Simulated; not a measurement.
Free-standing sheet of Ti$_{2}$NCl$_{2}$ (a trial structure of the M2XT2 fcc type), relaxed with PBE+D3(BJ):

```
CELL_PARAMETERS angstrom
3.20072 0.00000 0.00000
-1.60036 2.77190 0.00000
0.00000 0.00000 35.77061
ATOMIC_POSITIONS crystal
Ti 0.33333 0.66667 0.50367
Ti 0.66667 0.33333 0.44683
N 0.00000 0.00000 0.47525
Cl 0.66667 0.33333 0.55061
Cl 0.33333 0.66667 0.39989
```

Computed with an electronic-structure code, DFT PBE+D3(BJ), scalar-relativistic, plane waves, PAW. Cutoff 420 eV; k points 12×12×1 on the computed 5-atom cell (Γ-centred); Gaussian smearing, width 0.10 eV; no spin polarisation. The sheet is isolated along c (Coulomb cut-off).

```yaml
Band_gap_on_the_sampled_k_points: none (metal)
Work_function: 4.26 eV
```

Task: What does r2SCAN give at the same atoms (12×12×1 mesh, 500 eV)?

Result: Band gap on the sampled k points none (metal); work function 4.32 eV.

Task: What does PBE+D3(BJ) with spin-orbit coupling give at the same atoms (12×12×1 mesh, 420 eV)?

Result: Band gap on the sampled k points none (metal or semimetal); work function 4.26 eV.

Spin polarisation was left out, and a magnetic state may lie lower.

Wall time of the runs with 5 atoms in the input: r2SCAN single point, 20 s; PBE+D3(BJ) single point, 37 s; PBE+D3(BJ) single point with spin-orbit coupling, 2.7 min. They ran on 2 threads (processor not recorded). Each time covers all that its run computed. The program was a development build.
